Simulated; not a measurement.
Fixed-spin-moment curve of CoGe

Method: DFT PBE, scalar-relativistic, plane waves, PAW.

```xyz
2
Lattice="1.4600 1.4600 3.4642 1.4600 3.4642 1.4600 3.4642 1.4600 1.4600" Properties=species:S:1:pos:R:3 pbc="T T T"
Co    0.0000    0.0000    0.0000
Ge    3.1921    3.1921    3.1921
```

```
plane-wave cutoff : 420 eV
Γ-centred k-mesh  : 18×18×18
occupation rule   : Gaussian smearing, 0.1 eV
```

The total moment of the cell is held at each value, at fixed atoms.

Site moments are spin moments in atom-centred spheres that scale with the neighbour distance.

| held moment (μB/cell) | E above lowest (meV/atom) | P (GPa) | site moments (μB) |
| --- | --- | --- | --- |
| 0.00 | 0.5 | -0.2 | none over 0.05 |
| 0.38 | 0.0 | 0.3 | Co +0.40 |
| 0.75 | 16.8 | 1.9 | Co +0.75 |
| 1.12 | 50.5 | 4.5 | Co +1.08 |
| 1.50 | 111.6 | 7.8 | Co +1.38, Ge +0.06 |
| 1.88 | 219.5 | 11.7 | Co +1.64, Ge +0.11 |
| 2.25 | 379.3 | 16.1 | Co +1.88, Ge +0.17 |
| 2.62 | 601.4 | 21.1 | Co +2.10, Ge +0.24 |
| 3.00 | 896.0 | 26.7 | Co +2.29, Ge +0.32 |

Cost: 9 runs of about 5.8 core-minutes in all, on Intel Xeon Processor @ 2.70GHz (shared hosts).